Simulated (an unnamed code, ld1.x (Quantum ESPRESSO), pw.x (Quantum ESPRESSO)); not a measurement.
**Equation-of-state test of one TM potential (Mg (Z = 12))**

Mg, norm-conserving Troullier–Martins (Kleinman–Bylander form), made with ld1.x (Quantum ESPRESSO) 7.5 (PBE, scalar-relativistic). Core [Ne], reference 3s2 3p0. Waves: 3p (bound, empty): rc 3.25 bohr; 3d channel at 0.25 Ry: rc 2.80 bohr; 3s (bound): rc 2.75 bohr. Local part: the s channel. Core correction: a·sin(br)/r model core, default radius (core density twice the valence density).

Atomic tests: cutoffs needed: 6 Ry and 15 Ry (the cutoffs (Ry, on a coarse ladder) from which the occupation-weighted sum of valence levels, in a spherical-Bessel basis at the reference potential, stays within 10 and 1 mRy of its value at 400 Ry); ghost test: no extra level below or beside the all-electron valence levels (p, d, s, f tested) (spherical-Bessel basis up to 400 Ry, 20 bohr box); largest excitation error: +38 meV (all-electron minus pseudo) for 3s0 3p1, out of 5 test configurations.

Crystal test: diamond Mg in pw.x 7.5, no spin, 8³ k-points, Fermi–Dirac smearing 0.01 Ry, cutoffs 50/200 Ry. The reference is all-electron LAPW (unnamed code) with the same functional, mesh and smearing; V0 and B0 come from Birch–Murnaghan fits to the pressures at five volumes. Errors are pseudo minus all-electron; Δ is the rms difference of the E(V) curves that follow from these fits, minima aligned, over ±6 % about the mean V0. Mesh and smearing are coarse, so the numbers serve the comparison and aren't converged zero-temperature values; the lattice is a test structure that the element need not adopt.

```
V (Å³/atom)  P all-electron (GPa)  P pseudo (GPa)
     38.538                  0.59            0.42
     39.552                  0.27            0.11
     40.566                 -0.01           -0.17
     41.580                 -0.26           -0.40
     42.594                 -0.48           -0.61
```

All-electron: a0 = 6.869 Å (V0 = 40.52 Å³/atom), B0 = 10.6 GPa.

Pseudopotential: mean pressure error (GPa): -0.15; a0 (Å): 6.836; a0 error (%): -0.49; B0 error (%): +2.3; Δ (meV/atom): 1.4. The largest radius (3.25 bohr) exceeds half the bond length (2.81 bohr), so the spheres overlap, which is one possible source of error among others.

Problem. At the middle volume, how do free energy and pressure move when the wave cutoff is lowered (ecutrho kept at four times it)?

Solution.

| cutoff (Ry) | shift of F (meV/atom) | shift of P (GPa) |
| --- | --- | --- |
| 22 | +1.8 | -0.01 |
| 30 | +0.5 | +0.01 |
| 40 | +0.1 | +0.01 |

The run at the middle volume (29 k-points, 7 iterations) took about 8.9 s on one core of a shared host (Intel(R) Xeon(R) 6975P-C, 192 threads, 1512 GiB, load 63).
